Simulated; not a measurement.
Level of theory: DFT PBE, scalar-relativistic, plane waves, PAW. Several structures of Ca3SiSe were relaxed, and the powder pattern of one of them was computed from 10° to 70° in 2θ (λ = 1.5406 Å; lines under 1 % are left out).

Cu Kα1 powder pattern (kinematic, no thermal factors).
| 2θ (°) | relative intensity |
| --- | --- |
| 14.38 | 9 |
| 18.48 | 29 |
| 23.49 | 26 |
| 26.25 | 12 |
| 28.98 | 1 |
| 30.05 | 100 |
| 34.59 | 49 |
| 37.46 | 58 |
| 39.50 | 35 |
| 40.32 | 3 |
| 42.08 | 7 |
| 44.10 | 7 |
| 44.69 | 9 |
| 48.19 | 12 |
| 51.91 | 29 |
| 52.04 | 4 |
| 54.02 | 19 |
| 56.21 | 1 |
| 57.59 | 1 |
| 59.21 | 11 |
| 59.69 | 2 |
| 60.07 | 4 |
| 61.03 | 2 |
| 62.59 | 11 |
| 63.06 | 20 |
| 65.75 | 7 |
| 66.68 | 2 |
| 68.95 | 12 |

Problem. Which structure gives it?
A.

Space group P3m1 (No. 156). a = 5.047 Å, b = 5.047 Å, c = 6.464 Å, α = 90.00°, β = 90.00°, γ = 120.00°
```
atom  site  symmetry       x       y       z
  Ca    1a       3m. 0.0000  0.0000  0.9666
  Ca    1b       3m. 0.3333  0.6667  0.3202
  Ca    1c       3m. 0.6667  0.3333  0.6891
  Si    1b       3m. 0.3333  0.6667  0.7924
  Se    1c       3m. 0.6667  0.3333  0.2318
```

B.

Space group Amm2 (No. 38). a = 5.495 Å, b = 7.709 Å, c = 8.497 Å, α = 90.00°, β = 90.00°, γ = 90.00°
```csv
atom,site,symmetry,x,y,z
Ca,4e,m..,0.5000,0.7819,0.2051
Ca,2a,mm2,0.0000,0.5000,0.9571
Si,2b,mm2,0.5000,0.5000,0.9954
Se,2a,mm2,0.0000,0.5000,0.6172
```

C.

Space group P-31m (No. 162). a = 7.715 Å, b = 7.715 Å, c = 12.151 Å, α = 90.00°, β = 90.00°, γ = 120.00°
| atom | site | symmetry | x | y | z |
| --- | --- | --- | --- | --- | --- |
| Ca | 6k | ..m | 0.3416 | 0.0000 | 0.6181 |
| Si | 2d | 3.2 | 0.3333 | 0.6667 | 0.5000 |
| Se | 2e | 3.m | 0.0000 | 0.0000 | 0.7006 |

D.

Space group P4mm (No. 99). a = 4.797 Å, b = 4.797 Å, c = 6.156 Å, α = 90.00°, β = 90.00°, γ = 90.00°
```
atom  site  symmetry       x       y       z
  Ca    2c      2mm. 0.5000  0.0000  0.3829
  Ca    1a       4mm  0.0000  0.0000  0.8426
  Si    1b       4mm  0.5000  0.5000  0.6809
  Se    1b       4mm  0.5000  0.5000  0.0894
```

Solution. D. Its strongest line, at 2θ = 30.05°, has d = λ/(2 sin θ) = 2.971 Å and is the (1 1 1) reflection of the conventional P4mm cell with a = 4.797 Å, c = 6.156 Å. The others have their strongest lines at 35.5° (A); 15.5° (B); 19.7° (C).

The cells needn't be stable.
